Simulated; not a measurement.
Two structures of PbO were relaxed with r2SCAN, without spin polarisation or spin-orbit coupling; one or both may be hypothetical. The NiAs type (P6_3/mmc) cell is metallic, which makes its energy uncertain on these meshes, by up to tens of meV an atom.

- wurtzite (P6_3mc): space group P6_3mc (No. 186), hexagonal; conventional cell a = 4.197 Å, c = 5.622 Å, 21.44 Å³ an atom. Pb is surrounded by 4 O at 2.33–2.47 Å; O is surrounded by 4 Pb at 2.33–2.47 Å.
- NiAs type (P6_3/mmc): space group P6_3/mmc (No. 194), hexagonal; conventional cell a = 3.566 Å, c = 6.470 Å, 17.82 Å³ an atom. Around Pb lie 6 O at 2.62 Å; around O lie 6 Pb at 2.62 Å.

The second lies 94 meV an atom above the first.

Which of the two does pressure favour?
The denser one, NiAs type (P6_3/mmc): its volume is smaller by 21.44 − 17.82 = 3.62 Å³ an atom (16.9 %), so its enthalpy H = E + PV rises more slowly.

Estimate the pressure at which their enthalpies meet, taking both as rigid.
P ≈ ΔE/ΔV = 94 meV/3.62 Å³ = 26.0 meV/Å³, and 1 meV/Å³ is 0.16022 GPa: P ≈ 4.2 GPa. It is an estimate: the open phase usually compresses more, which shrinks ΔV and raises the pressure, and barriers, vibrations and other phases are left out.

What does the energy difference amount to in temperature?
ΔE/k_B = 94/0.08617 = 1091 K, or 3.6 times k_B T at 300 K (a scale, not a transition temperature); as a molar quantity, 9.1 kJ per mole of atoms.

Timing: 9 timed runs behind this (inputs of 4 atoms) took 7.9 s to 3.3 min of wall time each (median 66 s), on 2 threads of Arm Neoverse N1 (where recorded). Among them: r2SCAN single point (2 runs), 15 to 34 s each; r2SCAN relaxation (2 runs), 66 to 67 s each. This isn't a like-for-like benchmark. Some hosts were shared, so the times are rough. The program was a development build.
